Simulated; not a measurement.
**GdPd3: from the start to rest**

The start is GdPd3, a slab in vacuum. Where does it settle when we relax the atoms in a fixed cell, and what is it like there?

Method: DFT, r2SCAN, dipole correction along c, collinear spin, plane waves, PAW.

**1. The system as given**

Cell: a = 4.157 Å, b = 4.173 Å, c = 19.429 Å, α = 90.00°, β = 90.00°, γ = 90.08°. First neighbours, in Å: Pd1: 4 Pd at 2.68 to 2.85; Pd2: 4 Pd at 2.71 to 3.09, 4 Gd at 2.77 to 3.19; Pd3: 3 Pd at 2.68 to 2.81; Gd4: 8 Pd at 2.77 to 3.27.

As a file:

```
Pd Gd
1.0
     4.15719    0.00000    0.00000
    -0.00582    4.17284    0.00000
     0.00000    0.00000   19.42911
Pd Gd
3 1
Direct
  0.49243 0.95883 0.44158
  0.53439 0.46345 0.53996
  0.97067 0.53103 0.43749
  0.00459 0.00650 0.56251
```

It starts from an earlier solution of the starting cell (checkpoint.read).

**2. The walk to rest**

input.yaml

```yaml
crystal:
  lattice:
    - [4.157185, 0.0, 0.0]
    - [-0.00582, 4.172835, 0.0]
    - [0.0, 0.0, 19.42910757]
  atoms:
    - { symbol: Pd, position: [0.492425, 0.958829, 0.44157914], spin: 1.0 }
    - { symbol: Pd, position: [0.534393, 0.463454, 0.53995663], spin: 1.0 }
    - { symbol: Pd, position: [0.97067, 0.531032, 0.43748793], spin: 1.0 }
    - { symbol: Gd, position: [0.004587, 0.006496, 0.56251207], spin: 7.0 }
kpoints:
  mp_grid: { grid: [4, 4, 1], shift: [0.0, 0.0, 0.0] }
magnetization:
  spin_polarized: true
scf:
  occupations: { method: fermi_dirac }
  lower_state_search: "off"
hamiltonian:
  pseudopotentials: { kind: paw }
  xc: r2scan
efield:
  axis: 3
  dipole_correction: true
basis:
  ecutwfc: 500
  fft_grid_basis: typed
relax:
  max_steps: 40
output:
  forces: true
  stress: true
  eigenvalues: true
  bader: true
  populations: true
  elf: true
  write_potential: true
  volumetric_format: npy
  dos:
    e_range: [-12, 8]
    de: 0.05
    projected: { site_lists: { Gd: [Gd], Pd: [Pd] } }
    method: { smearing: { sigma: 0.1, scheme: gaussian } }
  write_potential_components: true
  write_density: true
checkpoint:
  read: saved_state
```

The run is started by

```
$ dft run input.yaml --threads 2 --pin off --max-ram 4096MiB --backend cpu --events-out ev --progress --plain --runs-dir out
```

Log, shortened:

```text
Warning: output.stress: scf.convergence.dr2_threshold = 1e-7 eV (the SCF's general default) is looser than the 4e-10 eV advised for a printed stress (1e-10 eV for each atom of the cell: 4). What an SCF threshold leaves in a stress goes as its square root, and in the free energy as the [...]
Warning: RAYON_NUM_THREADS=2 ignored (pool sized by the plan → 2); use --threads N
Gd: projections on atomic orbitals take those of the free atom [Kr 4d10] 4f7 5s2 5p6 5d1 6s2, of charge +0.00 (hamiltonian.pseudopotentials.projection_atoms); the dataset's partial waves leave at most 2.5e-4 of an orbital's norm unspanned inside its sphere
[...]
Pseudopotentials: kind: paw
Pseudopotential: Pd, paw, valence charge 18, recommended cutoff 500 eV (meta_gga), Pd.paw
Pseudopotential: Gd, paw, valence charge 18, recommended cutoff 500 eV (meta_gga), Gd.paw
Functional definition: r2SCAN
[...]
Crystal: 4 atoms, lattice volume = 337.042 Å³
Basis set: ecut = 500 eV, 8555 PW (Γ), exchange–correlation on 128×128×576 points (64 copies of the dense FFT grid, shifted against one another)
Bands: 50, of which v1, the nominal top of the filled ones, is band 36 counted from 1 (35 counted from 0)
Symmetry: 1 space group operations
k-points: 10 of 16 (time reversal used)
[...]
Starting moments: Σ|m| = 10 μB on 4 of 4 sites; this step starts from the density that it was given
[...]
spin=Collinear: LDOS preconditioning applied to the charge; magnetization (m = ρ↑ − ρ↓) channel mixes plain (no charge-response kernel on spin).
[...]
spin-set hold released at iteration 10 (site moments contracting): the magnetisation degrees of freedom join the quasi-Newton model from the next iteration; the mixer history was flushed
[...]
relax step   1: F+E_penalty+E_count = -30302.80295636 eV  Δ(F+E_penalty+E_count) = +0.000e0 eV  max|allowed force component| = 1.459e0 eV/Å  Δτ_max = 0.0000 Å  (12 SCF iters, accepted)
[...]
```

**3. The log goes on**

The log, continued, shortened:

```text
[...]
spin=Collinear: LDOS preconditioning applied to the charge; magnetization (m = ρ↑ − ρ↓) channel mixes plain (no charge-response kernel on spin).
[...]
relax step   2: F+E_penalty+E_count = -30303.29415194 eV  Δ(F+E_penalty+E_count) = -4.912e-1 eV  max|allowed force component| = 7.750e-1 eV/Å  Δτ_max = 0.1950 Å  (9 SCF iters, dr2 threshold 1.00e-4 eV, accepted)
[...]
relax step   4: F+E_penalty+E_count = -30303.47555083 eV  Δ(F+E_penalty+E_count) = -2.105e-2 eV  max|allowed force component| = 2.221e-2 eV/Å  Δτ_max = 0.0484 Å  (7 SCF iters, dr2 threshold 2.46e-5 eV, accepted)
[...]
relax step   5: F+E_penalty+E_count = -30303.47555596 eV  Δ(F+E_penalty+E_count) = -5.133e-6 eV  max|allowed force component| = 2.331e-2 eV/Å  Δτ_max = 0.0000 Å  (5 SCF iters, accepted)
[...]
spin=Collinear: LDOS preconditioning applied to the charge; magnetization (m = ρ↑ − ρ↓) channel mixes plain (no charge-response kernel on spin).
[...]
```

**4. The output, continued**

The log, continued, shortened:

```text
[...]
relax step   6: F+E_penalty+E_count = -30303.47561414 eV  Δ(F+E_penalty+E_count) = -5.818e-5 eV  max|allowed force component| = 3.216e-4 eV/Å  Δτ_max = 0.0033 Å  (7 SCF iters, accepted)
[...]
spin=Collinear: LDOS preconditioning applied to the charge; magnetization (m = ρ↑ − ρ↓) channel mixes plain (no charge-response kernel on spin).
[...]
WARN: The output density's exchange-correlation potential varies sharply where the density is thin. Do not read a vacuum level from v_tot or v_xc, or from such a field of the output density. On a cell that repeats whose density bears no net charge and no dipole along the vacuum's axis use [...]
SCF converged after 2 iterations
Stability not checked: this state was not tested for a lower state beside it, because the mixer in use, unlike msr1, does not test its closes by its own steps (another_mixer; see scf.mixing.algorithm and scf.lower_state_search)
Magnetization: 7.5733 μB (39.7866 up, 32.2134 down)
[...]
--- Band table (eV; the first three rows and the last of 20) ---
[...]
--- Relaxed structure (6 steps of the walk, 6 accepted, 0 SCFs on fresh bases) ---
  F+E_penalty+E_count = -30303.47561414 eV   max|allowed force component| = 3.216e-4 eV/Å
  atoms:
    - { symbol: Pd, position: [0.5005012253034293, 0.9899572811855162, 0.44814235878080905] }
    - { symbol: Pd, position: [0.5005241004761999, 0.4899461392161321, 0.5396329359122319] }
    - { symbol: Pd, position: [1.0005156210673682, 0.48996385114280466, 0.4481045812982949] }
    - { symbol: Gd, position: [0.0005340531530031399, -0.010056271544453196, 0.545655894008664] }
--- Löwdin populations: 4 sites ---
  site symbol       q [e]    m [muB]
     0     Pd     17.4121    -0.0050
     1     Pd     17.4498    -0.0404
     2     Pd     17.4145    -0.0041
     3     Gd     18.5264     7.4634
  spilling = 0.016626 (of n_electrons = 72.000000)
--- Bader charges: 4 sites ---
  site symbol  charge [e]  shift [e]    m [muB]
     0     Pd     -0.3536     0.0000     0.0486
     1     Pd     -0.8375     0.0000     0.2403
     2     Pd     -0.3513     0.0000     0.0497
     3     Gd      1.5424     0.0000     7.2346
  estimated error of the sums over rays = 5.1e-4 e
```

It took 12 min on 2 threads of Arm Neoverse N1, shared host; peak memory 1.4 GiB.

Step by step:

```csv
step,energy from step 1 (eV/cell),largest force component (eV/Å)
1,0.0000,1.4587
2,-0.4912,0.7750
3,-0.6515,0.3487
4,-0.6726,0.0222
5,-0.6726,0.0233
6,-0.6727,0.0003
```

Step 1 is the start. Step 5 solves the same geometry again.

The atom that moved most is Gd4, by 0.34 Å.

**5. States by energy**

States per cell by energy window, from dos.tsv and pdos.tsv (Gaussian smearing of 0.1 eV; eV from the Fermi level):

```csv
from,to,total,up,down,Gd d,Gd f,Pd d
-6.0,-5.0,6.59,6.59,0.00,0.01,6.43,0.11
-5.0,-4.0,1.19,0.99,0.20,0.08,0.45,0.27
-4.0,-3.0,10.22,4.97,5.25,0.84,0.10,8.50
-3.0,-2.0,6.17,3.10,3.06,0.28,0.03,5.63
-2.0,-1.0,10.33,5.13,5.19,0.33,0.05,9.61
-1.0,0.0,5.42,2.99,2.44,0.51,0.01,4.11
0.0,1.0,1.56,0.60,0.95,0.60,0.03,0.27
1.0,2.0,4.09,1.48,2.61,1.16,1.86,0.31
2.0,3.0,8.44,1.93,6.51,1.76,4.92,0.49
3.0,4.0,3.43,1.55,1.87,1.80,0.04,0.28
4.0,5.0,3.81,1.68,2.14,1.24,0.02,0.15
```

**6. Populations, charges, moments**

Gathered by element (positive charge: electrons given up): Löwdin charges also hold the electrons that the projection spills.

```csv
element,atoms,Bader charge (e),Bader volume (Å³),Löwdin charge (e),"Bader moment, size (μB)"
Pd,3,-0.84 to -0.35,25.9 to 32.9,+0.55 to +0.59,0.05 to 0.24
Gd,1,+1.54,22.4,-0.53,7.23
```

Löwdin charges rest on a small set of atomic orbitals that misses 1.7 % of the electrons, so they need not add up to the cell's charge and can differ from Bader's even in sign.

The main site moments: Gd4 up.

**7. Real-space fields**

Maps in the plane spanned by a and c at height 0.990 along b (axes of the input's cell), one cell: a runs left to right (13 points from zero), c bottom to top (26 points), 90° apart. Near the nuclei they are pseudo-fields.

Valence density. Ten steps from '0' (0.00 e/Å³) to '9' (13.10 e/Å³), finer at the low end (step k begins (100^(k/10) - 1)/99 of the way up):
```
0000000000000
0000000000000
0000000000000
0000000000000
0000000000000
0000000000000
0000000000000
0000000000000
0000000000000
1100000000001
7752100001257
9974211112479
5432233332234
1113589985311
0012478874210
0000111111000
0000000000000
0000000000000
0000000000000
0000000000000
0000000000000
0000000000000
0000000000000
0000000000000
0000000000000
0000000000000
```

ELF. Ten even steps from '0' (0.00) to '9' (0.84):
```
0000000000000
0000000000000
0000000000000
0000000000000
0000000000000
0000000000000
0000000000000
0000000000000
0000112211000
1100023320001
9984012210489
2896113311698
7631333333136
1123564465321
1112466664211
0001112211100
0000000000000
0000000000000
0000000000000
0000000000000
0000000000000
0000000000000
0000000000000
0000000000000
0000000000000
0000000000000
```

Atoms within 0.2 Å of the plane, in fractions of a and c: Pd at (0.50, 0.45), Gd at (0.00, 0.55).

At the density minimum on some short contacts:

```csv
contact,length (Å),minimum at (fraction),density (e/Å³),ELF
Pd2–Pd3,2.736,0.50,0.311,0.20
Pd1–Gd4,2.812,0.53,0.283,0.14
```

Plane means along the normal (potential in eV from the Fermi level):

```
height (Å)  potential (eV)  density (e/Å³)
       0.0            4.21           0.000
       0.8            4.73           0.000
       1.6            4.85           0.000
       2.4            4.85           0.000
       3.2            4.85           0.000
       4.0            4.85           0.000
       4.8            4.85           0.000
       5.6            4.84           0.000
       6.3            4.78           0.003
       7.1            4.27           0.023
       7.9           -0.86           0.311
       8.7          -12.74           1.960
       9.5           -3.49           0.441
      10.3          -13.66           1.630
      11.1           -8.57           0.756
      11.9            1.38           0.055
      12.7            3.13           0.010
      13.5            3.49           0.002
      14.3            3.56           0.000
      15.1            3.57           0.000
      15.9            3.57           0.000
      16.7            3.57           0.000
      17.4            3.57           0.000
      18.2            3.57           0.000
      19.0            3.95           0.000
```

**8. What came out**

| quantity | value |
| --- | --- |
| moves | 4 |
| energy gained | 168.2 meV/atom |
| largest move | 0.34 Å (Gd4) |
| space group (0.01 Å), before / after | P1 / P2 |
| character | metal |
| density of states, mean within 0.25 eV of the Fermi level | 2.3 per eV per cell |
| Bader charges | Pd -0.84 to -0.35, Gd +1.54 e |
| net moment | 7.57 μB per cell |
| largest moment | 7.23 μB on Gd (Bader basin) |
| work function, upper / lower face | 3.57 / 4.85 eV |

**Reading.** In the fixed cell the largest move of an atom is 0.34 Å; the energy fell by 168.2 meV per atom. Within 0.01 Å the space group went from P1 to P2. It is a metal; within 0.25 eV of the Fermi level the density of states averages 2.3 per eV per cell. The work function is 3.57 eV on the upper face and 4.85 eV on the lower; the step of 1.28 eV comes from the slab's dipole of 0.12 e·Å. By Bader's partition Gd gives up most (+1.54 e) and Pd takes most (-0.51 e).

Caveats: an open f shell without a U or exact exchange, whose levels then sit too near the Fermi level; the exchange-correlation potential is rough where the density is thin; one start, so the state may not be the lowest; the k mesh is coarse for a cell without a gap; the SCF threshold is loose for a stress; stress is the mean over slab and vacuum.
